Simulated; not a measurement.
rocksalt-structured LaP

The computed numbers are results of PBE with spin–orbit coupling (two-component spinors) in a plane-wave PAW code at 420 eV, Γ-centred 10×10×10 mesh, 0.05 eV Gaussian smearing. The datasets are the program's generated set soft_2.

```xyz
2
Lattice="0.0000 3.0262 3.0262 3.0262 0.0000 3.0262 3.0262 3.0262 0.0000" Properties=species:S:1:pos:R:3 pbc="T T T"
La    3.0262    3.0262    3.0262
P     0.0000    0.0000    0.0000
```

The start was a prototype's sites filled with these elements; the Crystallography Open Database holds the compound in this structure.

Cell and atoms are those of this level's equilibrium.

The cell has space group Fm-3m (read at 0.01 Å). In it the stress is 0.00, 0.00, 0.00, 0.00, 0.00, 0.00 GPa and the largest force component 0.000 eV/Å. Each change below starts from this cell, without further relaxation. Stress is in GPa, positive in compression, in the order xx, yy, zz, yz, xz, xy; energies are counted from the cell above and are free energies with the smearing's entropy, which match forces and stress in a metal.

Problem. What happens when atom 2 (P) is moved by 0.08 Å along x?

Solution. The energy changes by 7.0 meV per cell, and the force on it along the shift is -0.192 eV/Å (−F/u = 2.40 eV/Å²). Stress: 0.41, -0.10, -0.10, 0.00, 0.00, 0.00.
```
atom  Fx (eV/Å)     Fy     Fz
 La1      0.192  0.000  0.000
  P2     -0.192  0.000  0.000
```
In a harmonic crystal the energy would rise by −½F·u = ½ × 2.40 × 0.08² eV = 7.7 meV, close to the run's value; the rest is anharmonic or numerical.

Problem. What stress follows from an engineering strain of 2 % in xy, atoms carried along?

Solution. 0.00, 0.00, -0.01, 0.00, 0.00, -0.67 GPa; the energy changes by 2.3 meV per cell.
The change of the stress over the strain gives a clamped-atom stiffness of about 34 GPa for this component.
In a harmonic crystal the energy would rise by V(½Cε² − σ₀ε), with σ₀ the stress of the unstrained cell, = 2.3 meV, which matches.

Run times: 3 timed runs behind this (inputs of 2 atoms) took 27 to 40 s of wall time each, on 4 threads of AMD EPYC (Zen 3). Launch command: `dft run input.yaml --threads 4 --pin off --max-ram 8192MiB --backend cpu --events-out ev --progress --plain --runs-dir out`. The hosts were shared, so the times are rough. The program was a development build.
